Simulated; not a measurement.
## TlF: stable or not

The structure comes from a generated guess, relaxed at this level; another structure or a mixture of phases may lie lower.

Theory: DFT PBE, scalar-relativistic, plane waves, PAW. The final run on the 2-atom cell used 420 eV, a Γ-centred 6×6×1 mesh, 0.02 eV smearing and no spin polarisation.

The sheet is periodic along a and b; c holds vacuum.

```
Tl F
1.0
     3.79013    0.00000    0.00000
     0.00000    3.79013    0.00000
     0.00000    0.00000   25.29431
Tl F
1 1
Direct
  0.00000 0.00000 0.29154
  0.50000 0.50000 0.30147
```

The zero of energy is the elements' standard structures at the same level (F₂ as a molecule); no fitted shifts are applied.

**Question.** These tests were run: energy against the elements; phonons on a 3×3×1 q mesh. What do they show?

**Answer.**

| test | result |
| --- | --- |
| energy against the elements | −1.585 eV/atom |
| phonons on a 3×3×1 q mesh | imaginary modes down to 52i cm⁻¹ |

It fails one test: phonons on a 3×3×1 q mesh. So it isn't even a local minimum.

Spin–orbit coupling, which can matter for Tl, is left out. The run for the phonons used a 6×6×1 k mesh.

Wall-clock times, where recorded: PBE single point (2 atoms), 4.8 s; PBE cell relaxation (2 runs, 2 atoms), 39 to 43 s each; PBE phonon run, 2.9 min. They ran on one thread of Arm Neoverse V2. The times give a sense of scale, and aren't a controlled comparison. The hosts were shared with other jobs. The program was a development build.
